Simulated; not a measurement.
# What a trial cell of K2Si2Sn relaxes into

Computed with DFT PBE, scalar-relativistic, plane waves, PAW. Cutoff 420 eV, Γ-centred k mesh, Gaussian smearing, no spin polarisation in the final step.

This is the end of a relaxation of cell and atoms.

```
CELL_PARAMETERS angstrom
4.67738 0.00000 0.00000
-2.33869 4.05073 0.00000
0.00000 0.00000 10.03146
ATOMIC_POSITIONS crystal
K 0.33333 0.66667 0.71894
K 0.66667 0.33333 0.28106
Si 0.33333 0.66667 0.07647
Si 0.66667 0.33333 0.92353
Sn 0.00000 0.00000 0.00000
```

Energies over the elements count from the elements' standard structures at the same level, with no empirical corrections.

Q: What space group does it have?

A: P-3m1 (No. 164). Conventional cell: a = 4.677 Å, c = 10.031 Å. Around K lie 4 Si at 3.39–3.59 Å and 3 Sn at 3.90 Å (next K at 4.68 Å); Si has 3 Sn at 2.81 Å, 3 Si at 3.11 Å and 4 K at 3.39–3.59 Å; around Sn lie 6 Si at 2.81 Å.

Q: How far does it lie from the elements in energy?

A: 0.24 eV/atom.

Q: Is it a metal?

A: Yes, bands cross the Fermi level on the 12×12×4 mesh.

The final run used a 12×12×4 mesh on its 5-atom cell and 0.10 eV smearing. The k mesh leaves about 4 meV/atom of noise in metals. The cell came from a trial start, so K2Si2Sn may not exist in this structure.

Cost: 3 runs of about 3.8 core-minutes in all, on Arm Neoverse V1 (shared hosts).